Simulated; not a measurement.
Wanted: the native input for a run.

```yaml
Task: single point
Functional: PBE
Potentials_or_basis: all-electron LAPW, scalar-relativistic
Cutoff: 104 eV (chosen from the basis error)
Basis_error_allowed: 0.001 eV/atom
k_mesh: 7 × 7 × 7
Occupations: fermi-dirac, width 0.05 eV
Spin: no spin polarisation
```

Crystal: RbSi.

```
Rb Si
1.0
     4.01343    0.00000    0.00000
     0.00000    4.01343    0.00000
     0.00000    0.00000    4.01343
Rb Si
1 1
Direct
  0.01057 0.98903 0.99365
  0.49029 0.48755 0.50419
```

The cell was built by a generator and needn't be a form met in nature.

The cell isn't the ideal one: atoms moved at random, drawn with an rms of 0.05 Å.

One way to write it, as run:

input.yaml

```yaml
crystal:
  lattice:
    - [4.01343247, 0.0, 0.0]
    - [0.0, 4.01343247, 0.0]
    - [0.0, 0.0, 4.01343247]
  atoms:
    - { symbol: Rb, position: [0.010574, -0.010965, -0.00635] }
    - { symbol: Si, position: [0.490292, 0.487551, 0.504187] }
kpoints:
  mp_grid: { grid: [7, 7, 7] }
scf:
  occupations: { method: fermi_dirac, width: 0.05 }
hamiltonian:
  xc: pbe
  pseudopotentials: { kind: all_electron, lapw: { basis_error: 0.001 } }
output:
  forces: true
  stress: true
  eigenvalues: true
  populations: true
```

Potentials or basis: all-electron LAPW, scalar-relativistic.

The run is started by

```console
$ dft run input.yaml --threads 1 --pin off --max-ram 3072MiB --backend cpu --events-out ev --progress --plain --runs-dir out
```

Results of the run:

| Property | Result |
| --- | --- |
| Pressure | 1.0 GPa |
| Largest force | 0.189 eV/Å |
| Band gap on the k mesh | none (metal or under the smearing width) |
| Loewdin charges | Rb +0.72; Si -0.64 e |

Run time: 29 s on 1 thread of Arm Neoverse V1, on a shared host, peak memory 0.35 GiB.
